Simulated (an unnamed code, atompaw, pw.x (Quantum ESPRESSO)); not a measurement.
**Equation-of-state test of one PAW (atompaw) potential (Ge (Z = 32))**

| Item | Value |
| --- | --- |
| Element | Ge |
| Generator | atompaw 4.2.0.5 |
| Type | PAW |
| Functional | PBE |
| Relativity | scalar-relativistic |
| Frozen core | [Ar] 3d10 |
| Valence charge | 4 |
| Reference configuration | 4s2 4p2 |
| Partial waves | 4s (bound): rc 1.85 bohr; 4s channel at 0.15 Ry: rc 2.70 bohr; 4p (bound): rc 2.70 bohr; 4p channel at 3.4 Ry: rc 2.50 bohr; 4d channel at 0.15 Ry: rc 2.70 bohr |
| Local potential | bessel scheme, radius 1.85 bohr |
| Core correction | smooth core density matched at 2.35 bohr |
| Augmentation charge | sinc compensation charge, radius 2.05 bohr; PAW radius 2.70 bohr; waves and projectors: custom rrkj gramschmidtortho |

Crystal test: diamond Ge in pw.x 7.5, no spin, 8³ k-points, Fermi–Dirac smearing 0.01 Ry, cutoffs 40/400 Ry. The reference is all-electron LAPW (unnamed code) with the same functional, mesh and smearing; V0 and B0 come from Birch–Murnaghan fits to the pressures at five volumes. Errors are pseudo minus all-electron; Δ is the rms difference of the E(V) curves that follow from these fits, minima aligned, over ±6 % about the mean V0. Mesh and smearing are coarse, so the numbers serve the comparison and aren't converged zero-temperature values; the lattice is a test structure that the element need not adopt.

```tsv
V (Å³/atom)	P all-electron (GPa)	P pseudo (GPa)
22.753	3.34	3.67
23.352	1.55	1.81
23.951	0.00	0.19
24.550	-1.34	-1.21
25.149	-2.50	-2.42
```

All-electron: a0 = 5.765 Å (V0 = 23.95 Å³/atom), B0 = 57.6 GPa.

Pseudopotential: mean pressure error (GPa): +0.19; a0 (Å): 5.771; a0 error (%): +0.10; B0 error (%): +2.8; Δ (meV/atom): 1.0. The largest radius (2.70 bohr) exceeds half the bond length (2.36 bohr), so the spheres overlap, which is one possible source of error among others.

At the middle volume, how do free energy and pressure move when the wave cutoff is lowered (ecutrho held at 400 Ry)?

| cutoff (Ry) | shift of F (meV/atom) | shift of P (GPa) |
| --- | --- | --- |
| 18 | +3.9 | -0.02 |
| 24 | +1.2 | +0.01 |
| 32 | +0.9 | +0.01 |

The run at the middle volume (29 k-points, 8 iterations) took about 19 s on one core of a shared host (Intel(R) Xeon(R) Platinum 8259CL CPU @ 2.50GHz, 96 threads, 755 GiB, load 60).
